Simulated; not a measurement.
## Structure search: one SiF5 candidate

These are results of DFT PBE, scalar-relativistic, plane waves, PAW, not measurements. Cutoff 420 eV, Gaussian smearing, Γ-centred meshes. Cell and atoms relax first on a coarse mesh, the cell is then made exact in the group found at 0.06 to 0.08 Å, and last on a converged mesh; the steps can't lower the symmetry of their start. No spin polarisation.

This trial cell of SiF5 was written down by chemical analogy (I4/m, No. 87). Its size is a guess.

```
Si F
1.0
    -3.20000    3.20000    1.70000
     3.20000   -3.20000    1.70000
     3.20000    3.20000   -1.70000
Si F
1 5
Direct
  0.00000 0.00000 0.00000
  0.92000 0.24500 0.16500
  0.75500 0.92000 0.67500
  0.08000 0.75500 0.83500
  0.24500 0.08000 0.32500
  0.50000 0.50000 0.00000
```

The zero of energy is the elements' standard structures at the same level (F₂ as a molecule); no fitted shifts are applied.

**Question.** Describe the relaxed structure.

**Answer.** The symmetry stays I4/m (No. 87). The volume per atom grows by 44.0 %, from 11.6 to 16.7 Å³. The shortest distance goes from 1.65 Å (Si–F) to 1.66 Å (Si–F). Conventional cell: a = 7.437 Å, c = 3.625 Å. Si has 4 F at 1.66 Å and 2 F at 1.81 Å; F on a site of symmetry m has 1 Si at 1.66 Å; F on a site of symmetry 4/m has 2 Si at 1.81 Å.

```cif
data_structure
_symmetry_space_group_name_H-M 'I4/m'
_symmetry_Int_Tables_number 87
_cell_length_a 7.4372
_cell_length_b 7.4372
_cell_length_c 3.6245
_cell_angle_alpha 90.000
_cell_angle_beta 90.000
_cell_angle_gamma 90.000
_cell_volume 200.48
loop_
_atom_site_label
_atom_site_type_symbol
_atom_site_symmetry_multiplicity
_atom_site_Wyckoff_symbol
_atom_site_fract_x
_atom_site_fract_y
_atom_site_fract_z
_atom_site_occupancy
Si1 Si 2 a 0.00000 0.00000 0.00000 1
F1 F 8 h 0.70683 0.58299 0.50000 1
F2 F 2 b 0.00000 0.00000 0.50000 1
```

**Question.** Give its energy and gap.

**Answer.**

| Item | Value |
| --- | --- |
| Energy over the elements | −2.41 eV/atom |
| Gap on the 10×10×10 mesh of the 6-atom cell | 0 eV (a metal) |

The last run used Gaussian smearing of 0.10 eV. No dispersion correction is applied, so the spacing and binding between layers, chains or molecules are poorly described. An odd number of electrons in the primitive cell allows no gap without spin; a larger cell or a magnetic state could open one. The cell is a metal run without spin; a magnetic state may lie lower. A structure relaxed within its symmetry needn't be a true minimum. Another cell of the same search, in P1, lies 216 meV/atom lower, so this cell isn't the stable form at this level.

Wall time of the runs, where recorded: PBE single point (2 runs, 6 atoms), 7.1 s each; PBE cell relaxation (4 runs, 6 to 12 atoms), 13 s to 8.3 min each. They ran on one thread of AMD EPYC 9R45 (Zen 5). Launch command: `dft run input.yaml --threads 1 --pin off --max-ram 2560MiB --backend cpu --events-out ev --progress --plain --runs-dir out`. The times give a sense of scale, and aren't a controlled comparison. The hosts were shared, so the times are rough. The program was a development build.
